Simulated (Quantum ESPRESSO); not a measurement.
Crystal: TePd.

```
Pd Te
1.0
     4.03477    0.00000    0.00000
    -2.01739    3.49422    0.00000
     0.00000    0.00000    3.93774
Pd Te
1 1
Direct
  0.00000 0.00000 0.00000
  0.66667 0.33333 0.50000
```

Measurements of this composition are mostly on another form, of space group No. 194.

| Item | Value |
| --- | --- |
| Program | Quantum ESPRESSO 7.5 |
| Task | phonons |
| Functional | PBEsol |
| Potentials or basis | GBRV 1.5 PBEsol |
| Cutoff | 612 eV |
| Density cutoff | 4898 eV |
| k mesh | 6 × 6 × 5 |
| Occupations | cold, width 0.2 eV |
| Spin | no spin polarisation |
| Target pressure | 10 GPa |
| Mixing beta | 0.5 |
| Most SCF iterations | 120 |
| SCF threshold | 4e-10 Ry |

The cell and the atoms were relaxed first at 10 GPa, to 19.87 Å³/atom (a = 3.597 Å, b = 3.597 Å, c = 3.546 Å, α = 90.00°, β = 90.00°, γ = 120.00°), and the response was taken there.

Question: Where do the zone-centre optical modes lie?

Answer: E' at 132 cm⁻¹ (IR and Raman); A''2 at 160 cm⁻¹ (IR).

Optical modes at Γ, degenerate ones joined:
```
cm⁻¹  components  symmetry     active in
 132           2        E'  IR and Raman
 160           1      A''2            IR
```

Caveat: the k mesh is coarse; the mesh is thin for the phonons of a metal; the volume moved by over 15 % at a fixed basis, so the end points are rough; the cell is more than 3 GPa from zero pressure, which shifts response properties.

The PBEsol phonon run behind this needed 5.3 min of wall time on one thread of AMD EPYC 7R43 (Zen 3). The host was shared with other jobs, which can slow a run.
